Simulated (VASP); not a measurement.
Here is a VASP 6.6.1 calculation.

Contents of POSCAR:

```
Ru
1.0
    1.5001501721     -4.7587845338      0.0000000000
    1.5001501721      4.7587845338      0.0000000000
    0.0000000000      0.0000000000      3.9701859539
Ru
4
Direct
    0.0980000000      0.9020000000      0.9100000000
    0.5980000000      0.4020000000      0.5900000000
    0.9020000000      0.0980000000      0.0900000000
    0.4020000000      0.5980000000      0.4100000000
```

Contents of INCAR.step1:

```
ALGO = Normal
EDIFF = 1E-4
ENCUT = 520
GGA = PE
ISMEAR = 0
LASPH = True
LCHARG = False
LREAL = False
LWAVE = True
NBANDS = 36
NELM = 100
PREC = Accurate
SIGMA = 0.1
```

The input INCAR.step2:

```
ALGO = Normal
EDIFF = 1E-7
ENCUT = 520
ISIF = 2
ISMEAR = 0
ISTART = 1
LASPH = True
LCHARG = False
LMIXTAU = True
LREAL = False
LWAVE = False
METAGGA = R2SCAN
NBANDS = 36
NELM = 100
PREC = Accurate
SIGMA = 0.1
```

Contents of KPOINTS:

```
k-points
0
Gamma
  6 6 4
```

Potentials or basis: VASP PAW PBE potentials, release 64 (Ru_pv).

Command:

```sh
$ cat potpaw_PBE.64/Ru_pv/POTCAR > POTCAR
$ cp INCAR.step1 INCAR
$ mpirun -np 1 vasp_std > vasp.out
$ cp INCAR.step2 INCAR
$ mpirun -np 1 vasp_std > vasp.out
```

(1) Predict the largest force.

(2) What does it give for the pressure?

Answers

(1) 19.407 eV/Å.

(2) 164.0 GPa.

Caveat: the k mesh is coarse (spacing up to 0.40 Å⁻¹), so the values aren't converged; the pressure on the cell as given is tens of GPa; the PAW data sets were made with another functional, which shifts forces and pressure a little.

Cost: the r2SCAN single point behind this (4 atoms in its input) needed 3.7 min (wall time) on one MPI rank of Intel Xeon Platinum 8488C (Sapphire Rapids). The host was shared with other jobs.
